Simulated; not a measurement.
ZnBr2 as a 2H monolayer at its r2SCAN geometry, run at 2 levels of theory. Note: simulated data, non-magnetic, for a generated structure that need not be the stable one.

The PBE+SOC input:
```yaml
crystal:
  lattice:
    - [3.6516382886, 0.0, 0.0]
    - [-1.8258191443, 3.1624115234, 0.0]
    - [0.0, 0.0, 29.9088525568]
  atoms:
    - { symbol: Zn, position: [0.3333333333, 0.6666666667, 0.3009142522] }
    - { symbol: Br, position: [0.6666666667, 0.3333333333, 0.3555264719] }
    - { symbol: Br, position: [0.6666666667, 0.3333333333, 0.2463020325] }
  periodic: [true, true, false]
kpoints:
  mp_grid: { grid: [12, 12, 1] }
  band_path:
    path: [[0.0, 0.0, 0.0], [0.5, 0.0, 0.0], [0.3333333333, 0.3333333333, 0.0]]
    npoints: 1
hamiltonian:
  xc: pbe
scf:
  occupations: { method: fixed }
  n_extra_bands: 8
magnetization:
  noncollinear: true
  spin_orbit: true
output:
  forces: true
  stress: true
  eigenvalues: true
```

Main results, then, where recorded, the levels near the gap in eV from the Fermi energy (columns number the bands from 0), one row a point of the path (Γ, M, K):
```
Crystal: 3 atoms, lattice volume = 345.387 Å³
Symmetry: 12 space group operations + 12 with time reversal
Magnetic group: BNS 187.210 (UNI 1440)
```
```
Basis set: ecut = 420 eV, 6663 PW (Γ)
k-points: 19 of 144 (time reversal used)
SCF converged after 8 iterations
Free energy (F): -8888.124600 eV
Fermi energy:    -6.537258 eV
--- Forces (eV/Å), atoms counted from 1 ---
  atom   1  Zn      0.00000      0.00000      0.00000
  atom   2  Br      0.00000      0.00000      0.17695
  atom   3  Br      0.00000      0.00000    -0.17695
--- 2D stress c σ (N/m, compression-positive) ---
        0.937506       0.000000       0.000000
        0.000000       0.937506       0.000000
        0.000000       0.000000       0.000000
  P = ½ c Tr σ = 0.9375 N/m
```
```tsv
band_16	band_17	band_18	band_19	band_20	band_21	band_22	band_23	band_24	band_25	band_26	band_27	band_28	band_29	band_30	band_31
-1.566	-1.566	-0.715	-0.715	-0.433	-0.433	-0.400	-0.400	0.000	0.000	2.495	2.495	5.555	5.555	6.158	6.158
-3.397	-3.397	-3.027	-3.027	-1.699	-1.699	-0.688	-0.688	-0.533	-0.533	2.598	2.598	4.801	4.801	6.595	6.595
-3.561	-3.340	-3.115	-2.800	-2.780	-2.672	-2.053	-1.841	-0.456	-0.440	3.183	3.338	4.819	4.860	8.487	8.552
```

The PBE+SOC gap is direct at Γ: 2.50 eV.

PBE0. Against the first input these blocks differ (the band path and keys that only write files left aside):
```yaml
kpoints:
  mp_grid: { grid: [6, 6, 1] }
hamiltonian:
  xc: pbe0
scf:
  occupations: { method: fixed }
  n_extra_bands: 4
```
(magnetization left out)

```
Basis set: ecut = 420 eV, 6663 PW (Γ)
k-points: 7 of 36 (time reversal used)
hybrid outer 1: dexx = +2.099e-2 eV, tail = 5.88e-5 eV
hybrid outer 2: dexx = +1.164e-6 eV, tail = 3.34e-8 eV, Δε = 3.35e-3 eV, ΔF = 5.84e-3 eV/Å
hybrid SCF converged: 2 outer / 14 inner (+3 warm-up)
Free energy (F): -8891.130685 eV
Fermi energy:    -7.891170 eV
--- Forces (eV/Å), atoms counted from 1 ---
  atom   1  Zn      0.00000      0.00000      0.00000
  atom   2  Br      0.00000      0.00000    -0.01037
  atom   3  Br      0.00000      0.00000      0.01037
--- 2D stress c σ (N/m, compression-positive) ---
        0.217930       0.000000       0.000000
        0.000000       0.217930       0.000000
        0.000000       0.000000       0.000000
  P = ½ c Tr σ = 0.2179 N/m
```
```tsv
band_8	band_9	band_10	band_11	band_12	band_13	band_14	band_15
-1.407	-0.462	-0.462	0.000	0.000	4.540	7.503	7.833
-3.475	-3.147	-1.603	-0.588	-0.431	4.716	6.745	8.707
-3.539	-2.940	-2.854	-2.030	-0.317	5.452	6.839	10.789
```

With PBE0 the gap is 4.54 eV and direct, at Γ. The mean stress, +0.2 N/m, is small, and the program warns that its thresholds are loose for a hybrid's stress.

Small level splittings and stresses of the hybrids carry the error of their coarser meshes.

Totals of different functionals, or with and without spin-orbit coupling, can't be compared.

Only the levels marked +SOC include spin-orbit coupling.

The meshes of the hybrids are coarse, so their gaps aren't converged to the digits shown.

Cost: 5 timed runs behind this (inputs of 3 atoms) took 10 s to 2.4 min of wall time each (median 50 s), on 4 threads of Arm Neoverse N1. For example: PBE band structure, 10 s; PBE relaxation, 50 s; r2SCAN relaxation, 58 s; PBE0 single point, 2.4 min. Launch command: `dft run input.yaml --threads 4 --pin off --max-ram 5529MiB --backend cpu --events-out ev --progress --plain --runs-dir out`. The times give a sense of scale, and aren't a controlled comparison. The hosts were shared, so the times are rough. The program was a development build.
